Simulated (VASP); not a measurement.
Input of a VASP 6.6.1 run:

INCAR

```
SYSTEM = LuH3
PREC = Accurate
ENCUT = 520
EDIFF = 1E-7
ISMEAR = 0
SIGMA = 0.02
LREAL = .FALSE.
LASPH = .TRUE.
NELM = 100
ALGO = Fast
ISIF = 2
LWAVE = .FALSE.
LCHARG = .FALSE.
GGA = PE
NBANDS = 22
```

File KPOINTS:

```
Automatic mesh
0
G
  8 8 8
  0 0 0
```

Contents of POSCAR:

```
LuH3
1.0
    3.2202546048      0.0000000000      0.0000000000
    0.0000000000      3.2202546048      0.0000000000
    0.0000000000      0.0000000000      3.2202546048
Lu H
1 3
Direct
    0.0000000000      0.0000000000      0.0000000000
    0.0000000000      0.5000000000      0.5000000000
    0.5000000000      0.0000000000      0.5000000000
    0.5000000000      0.5000000000      0.0000000000
```

Potentials or basis: VASP PAW PBE potentials, release 64 (Lu, H).

Run with:

```bash
$ cat potpaw_PBE.64/Lu/POTCAR potpaw_PBE.64/H/POTCAR > POTCAR
$ mpirun -np 1 vasp_std > vasp.out
```

Question: What does it give for the pressure?

Answer: 0.2 GPa.

Question: What does it give for the band gap on the k mesh?

Answer: None (metal or under the smearing width).

The run has no spin-orbit coupling, so splittings on Lu are missing.

Time and hardware: the PBE single point behind this (4 atoms in its input) took 27 s of wall time on one MPI rank of Intel Xeon Platinum 8488C (Sapphire Rapids). The host was shared with other jobs, which can slow a run.
